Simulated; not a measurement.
# Ni: the cost of one run

Method: DFT LDA, scalar-relativistic, plane waves, PAW.

### 1 Starting point

Symmetry: Fm-3m, No. 225, cubic system. Conventional cell: a = 3.524 Å, b = 3.524 Å, c = 3.524 Å, α = 90.00°, β = 90.00°, γ = 90.00°. Ni (site symmetry m-3m) is surrounded by 12 Ni at 2.49 Å.

Structure file:

```
Ni
1.0
     0.00000    1.76200    1.76200
     1.76200    0.00000    1.76200
     1.76200    1.76200    0.00000
Ni
1
Direct
  0.00000 0.00000 0.00000
```

### 2 Relaxing cell and atoms: Ni, moments +

input.yaml reads:

```yaml
crystal:
  lattice:
    - [0.0, 1.762, 1.762]
    - [1.762, 0.0, 1.762]
    - [1.762, 1.762, 0.0]
  atoms:
    - { symbol: Ni, position: [0.0, 0.0, 0.0], spin: 0.65 }
magnetization:
  spin_polarized: true
scf:
  occupations: { method: methfessel_paxton, width: 0.1 }
output:
  forces: true
  stress: true
  eigenvalues: true
  populations: true
  write_density: true
  write_potential: true
  elf: true
  volumetric_format: npy
hamiltonian:
  xc: lda
kpoints:
  mp_grid: { grid: [18, 18, 18] }
relax:
  f_tol: 0.02
  adjacent_minimum: "off"
  cell: { stress_tol: 0.05, fix: [shape] }
```

The run is started by

```bash
> dft run input.yaml --threads 8 --pin off --max-ram 24576MiB --backend cpu --events-out ev --progress --plain --runs-dir out
```

Q: Estimate wall time and peak memory on 8 threads of Intel Xeon Platinum 8488C (Sapphire Rapids), shared host.

About 4.4 s, with a peak of 0.45 GiB.
